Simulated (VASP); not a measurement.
Wanted: the native input for a VASP 6.6.1 run.

```
Task                   : single point
Functional             : PBE
Potentials or basis    : VASP PAW PBE potentials, release 64 (P, As, Ga_d)
Cutoff                 : 520 eV
k mesh                 : 6 × 6 × 6
Occupations            : gaussian, width 0.01 eV
Spin                   : no spin polarisation
Dipole correction      : no
Further INCAR settings : ALGO = Normal; EDIFF = 1e-06; NBANDS = 26
```

The structure of Ga2AsP lies in POSCAR:

```
Ga2AsP
1.0
    1.9649260703      1.1344505956      6.4199613415
   -1.9649260703      1.1344505956      6.4199613415
    0.0000000000     -2.2689011913      6.4199613415
P As Ga
1 1 2
Direct
   -0.0000505146     -0.0000505146     -0.0000505146
    0.5001237222      0.5001237222      0.5001237222
    0.6273892173      0.6273892173      0.6273892173
    0.1225375751      0.1225375751      0.1225375751
```

The cell was built by a generator and needn't be a form met in nature.

One way to write it, as run:

INCAR

```
SYSTEM = Ga2AsP
PREC = Accurate
ENCUT = 520
EDIFF = 1E-6
ISMEAR = 0
SIGMA = 0.01
LREAL = .FALSE.
LASPH = .TRUE.
NELM = 100
ALGO = Normal
ISIF = 2
LWAVE = .FALSE.
LCHARG = .FALSE.
GGA = PE
NBANDS = 26
```

KPOINTS

```
regular mesh
0
G
  6 6 6
  0 0 0
```

Potentials or basis: VASP PAW PBE potentials, release 64 (P, As, Ga_d).

The run is started by

```sh
$ cat potpaw_PBE.64/P/POTCAR potpaw_PBE.64/As/POTCAR potpaw_PBE.64/Ga_d/POTCAR > POTCAR
$ mpirun -np 1 vasp_std > vasp.out
```

Results of the run:

* Pressure: 2.7 GPa
* Largest force: 0.062 eV/Å
* Band gap on the k mesh: 0.99 eV, direct

Run time: 2.4 min on 1 thread of Intel(R) Xeon(R) Platinum 8488C (Sapphire Rapids), with other jobs on the host, peak memory 0.42 GiB.
